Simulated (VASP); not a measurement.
# BaS: G0W0, by functional

BaS, Fm-3m (no. 225), 2 atoms in the cell.

| Functional | Quasiparticle gap on the mesh (eV) | Gap of the starting point on the mesh (eV) | Quasiparticle gap at the zone centre (eV) | Starting gap at the zone centre (eV) | Correction of the gap between the band edges on the mesh (eV) |
|---|---|---|---|---|---|
| LDA | 3.37 | 2.00 | 4.81 | 3.40 | 1.37 |
| PBE | 3.42 | 2.20 | 4.87 | 3.69 | 1.22 |
| PBEsol | 3.41 | 2.08 | 4.83 | 3.50 | 1.34 |
| r2SCAN | 3.65 | 2.56 | 5.14 | 4.32 | 1.09 |
| HSE06 | 3.89 | 3.14 | 5.34 | 4.68 | 0.74 |
| PBE0 | 4.14 | 3.84 | 5.61 | 5.36 | 0.30 |
| HSE03 | 3.80 | 2.91 | 5.25 | 4.46 | 0.88 |
| SCAN | 3.63 | 2.55 | 5.12 | 4.29 | 1.08 |

Limits: the gaps are those between levels on the mesh, so a band edge that lies off it isn't seen.

## Input of the first row

INCAR.step1:
```
ALGO     = Normal         # electronic algorithm
EDIFF    = 1E-8           # SCF threshold, eV
ENCUT    = 300            # plane-wave cutoff, eV
GGA      = CA             # functional
ISMEAR   = 0              # smearing method
KPAR     = 4            
LASPH    = T              # aspherical terms in the spheres
LCHARG   = F              # write CHGCAR
LREAL    = F              # projectors in reciprocal space
LWAVE    = T              # write WAVECAR
NELM     = 150            # most SCF steps
PREC     = Accurate       # precision mode
SIGMA    = 0.05           # smearing width, eV
```

INCAR.step2, as INCAR.step1 but for:
```
- ALGO = Normal
- NELM = 150
+ ALGO = Exact
+ ISTART = 1
+ LOPTICS = T
+ NBANDS = 224
+ NELM = 1
```

INCAR.step3, as INCAR.step2 but for:
```
- ALGO = Exact
- EDIFF = 1E-8
- LOPTICS = T
- LWAVE = T
- NELM = 1
+ ALGO = EVGW0
+ ENCUTGW = 130
+ LWAVE = F
+ NBANDSGW = 12
+ NELMGW = 1
+ NOMEGA = 96
+ OMEGAMAX = 20
+ PRECFOCK = Fast
```

KPOINTS:
```
k-points
0
Gamma
  4 4 4
```

POSCAR:
```
BaS
1.0
    0.0000000000      3.1937500000      3.1937500000
    3.1937500000      0.0000000000      3.1937500000
    3.1937500000      3.1937500000      0.0000000000
Ba S
1 1
Direct
    0.0000000000      0.0000000000      0.0000000000
    0.5000000000      0.5000000000      0.5000000000
```

Commands (each step's output is kept before the next begins):
```
cat potpaw_LDA.64/Ba_sv_GW/POTCAR potpaw_LDA.64/S_GW/POTCAR > POTCAR
cp INCAR.step1 INCAR
mpirun -np 4 vasp_std > vasp.out
cp INCAR.step2 INCAR
mpirun -np 4 vasp_std > vasp.out
cp INCAR.step3 INCAR
mpirun -np 4 vasp_std > vasp.out
```

Changes of the last row against the first:
```
(all steps)
- GGA = CA
+ METAGGA = SCAN
+ LMIXTAU = True
- cat potpaw_LDA.64/Ba_sv_GW/POTCAR potpaw_LDA.64/S_GW/POTCAR > POTCAR
+ cat potpaw_PBE.64/Ba_sv_GW/POTCAR potpaw_PBE.64/S_GW/POTCAR > POTCAR
```

VASP 6.6.1 took 56 s on 4 cores (AMD EPYC 9R45 (Zen 5)), a shared host.
